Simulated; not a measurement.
input.yaml

```yaml
crystal:
  lattice:
    - [4.3354366865, 0.0, 0.0]
    - [-2.1677183432, 3.754598307, 0.0]
    - [0.0, 0.0, 35.2743156235]
  atoms:
    - { symbol: In, position: [0.3333333333, 0.6666666667, 0.4532237558] }
    - { symbol: As, position: [0.6666666667, 0.3333333333, 0.4342700527] }
    - { symbol: In, position: [0.3333333333, 0.6666666667, 0.5657299473] }
    - { symbol: As, position: [0.0, 0.0, 0.5467762442] }
  periodic: [true, true, false]
basis:
  ecutwfc: 420
kpoints:
  mp_grid: { grid: [12, 12, 1] }
  band_path:
    path:
      - [0, 0, 0]
      - [0.5, 0, 0]
      - [0.3333333333333, 0.3333333333333, 0]
      - [0, 0, 0]
    npoints: 8
hamiltonian:
  xc: pbe
  dispersion: d3bj
scf:
  occupations: { method: gaussian, width: 0.01 }
output:
  forces: true
  stress: true
  eigenvalues: true
  write_density: true
  write_potential: true
  elf: true
  volumetric_format: npy
relax:
  adjacent_minimum: "off"
  f_tol: 0.01
  max_steps: 50
  constraints: [{ sites: [0, 2], fix: xy }]
```

Run as
```bash
dft run input.yaml --threads 2 --pin off --max-ram 5120MiB --backend cpu --events-out ev --progress --plain --runs-dir out
```

Theory: DFT PBE+D3(BJ), scalar-relativistic, plane waves, PAW.

Abridged output (final results; tables in files aren't shown):

```
WARN: The output density's exchange-correlation potential varies sharply where the density is thin. Do not read a vacuum level from v_tot or v_xc, or from such a field of the output density. On a cell that repeats whose density bears no net charge and no dipole along the vacuum's axis use v_es (v_loc + v_h of the components); under efield.dipole_correction with no amplitude use v_es + v_field, which holds any external_charges[].barrier, or the levels of the report's work_function block, which leave it out; under a non-zero efield.amplitude the vacuum is tilted and has no level; on a cell that repeats and bears such a dipole with no correction it is tilted too, and efield.dipole_correction wi ...
SCF converged after 8 iterations
Free energy (F): -20908.196255 eV
Harris-Foulkes:  -20908.196255 eV  (|F-HF|=4.25e-8)
Internal energy: -20908.196255 eV  (E = F + TS)
E sigma→0 (E₀):  -20908.196255 eV
Fermi energy:    -4.518754 eV
--- Per-component energies (eV) ---
  E_band       = -1311.964491
  E_kinetic    = 688.346981
  E_local      = -122427.463342  (includes V_loc(G=0)·N_el)
  E_nonlocal   = -608.015986
  E_hartree    = 60764.376322
  E_xc         = -587.255382
  E_vxc        = -354.366137  (∫ρ·V_xc dr)
  E_paw        = -11978.024810  (= ΣΔE_a)
  E_vpaw       = -139.201483  (= ΣTr[D̂ρ^β])
  E_aug_tail   = 0.000069  (compensation charges beyond the density's cutoff)
  E_ewald      = 53240.676816
  E_disp       = -0.836923  (pairwise vdW)
  E_smearing   =  0.000000  (= −TS)
--- Forces (eV/Å), atoms counted from 1 ---
  atom   1  In     0.00000000     0.00000000    -0.00358753
  atom   2  As     0.00000000     0.00000000    -0.00428937
  atom   3  In     0.00000000     0.00000000     0.00681019
  atom   4  As     0.00000000     0.00000000     0.00101396
--- 2D stress c σ (N/m, compression-positive) ---
       -0.385578       0.000000       0.000000
        0.000000      -0.385578       0.000000
        0.000000       0.000000       0.000000
  P = ½ c Tr σ = -0.3856 N/m
--- Band table (eV; the first three rows and the last of 19) ---
  k-point 0: bands = ["-39.8219", "-39.8219", "-39.8175", "-39.8142", "-39.8142", "-39.1679", "-39.1679", "-39.1463", "-39.1463", "-39.1437", "-19.3109", "-19.2155", "-19.2155", "-19.1292", "-19.1292", "-18.7572", "-18.6554", "-18.6554", "-18.5717", "-18.5717", "-15.8253", "-15.0423", "-8.2352", "-6.7887", "-5.3360", "-5.3360", "-4.6854", "-4.6854", "-4.1331", "-3.6782", "-2.3196 (-2.3196°)", "-0.6746", "-0.3792", "-0.3792"]
  k-point 1: bands = ["-39.8219", "-39.8219", "-39.8175", "-39.8142", "-39.8142", "-39.1679", "-39.1678", "-39.1463", "-39.1462", "-39.1437", "-19.3103", "-19.2185", "-19.2143", "-19.1303", "-19.1271", "-18.7562", "-18.6580", "-18.6539", "-18.5728", "-18.5697", "-15.7695", "-14.9904", "-8.2124", "-7.1022", "-5.6199", "-5.4549", "-5.2451", "-4.7830", "-3.7458", "-3.0223", "-2.2756 (-2.2756°)", "-0.6838", "-0.5190", "-0.1903"]
  k-point 2: bands = ["-39.8220", "-39.8219", "-39.8175", "-39.8142", "-39.8142", "-39.1679", "-39.1678", "-39.1463", "-39.1462", "-39.1436", "-19.3102", "-19.2251", "-19.2115", "-19.1330", "-19.1208", "-18.7552", "-18.6638", "-18.6504", "-18.5756", "-18.5638", "-15.6078", "-14.8406", "-8.2434", "-7.8279", "-6.3732", "-5.7400", "-5.4150", "-5.0300", "-3.2962", "-2.4584 (-2.4584°)", "-2.1301 (-2.1301°)", "-0.8291 (-0.8306°)", "-0.4590", "-0.2249"]
  k-point 18: bands = ["-39.8220", "-39.8219", "-39.8173", "-39.8142", "-39.8142", "-39.1679", "-39.1678", "-39.1463", "-39.1462", "-39.1435", "-19.3266", "-19.2271", "-19.2111", "-19.1366", "-19.0987", "-18.7641", "-18.6655", "-18.6491", "-18.5803", "-18.5415", "-14.5045", "-13.8546", "-10.5279", "-9.5274", "-7.8779", "-7.3724", "-5.4443", "-4.8011", "-4.3521", "-2.2054", "-0.4966", "0.2872", "0.6253", "1.1141"]
  ° read free of the cell's end (the report's vacuum.weakly_bound_levels)
--- Relaxed structure (5 steps of the walk, 4 accepted, 0 SCFs on fresh bases) ---
  F+E_penalty+E_count = -20908.19625461 eV   max|allowed force component| = 6.823e-3 eV/Å
  cell:  # Å, volume = 574.1891 Å³
    - [4.33543668, 0.0, 0.0]
    - [-2.16771834, 3.75459830, 0.0]
    - [0.0, 0.0, 35.2743156235]
  atoms:
    - { symbol: In, position: [0.33333333, 0.66666666, 0.45914732] }
    - { symbol: As, position: [0.66666666, 0.33333333, 0.43884666] }
    - { symbol: In, position: [0.33333333, 0.66666666, 0.56180022] }
    - { symbol: As, position: [0.0, 0.0, 0.54020577] }
```

The relaxation met its thresholds.

Time: 73 s on 2 threads of Intel(R) Xeon(R) 6975P-C (Granite Rapids), with other jobs on the host, peak memory 0.91 GiB.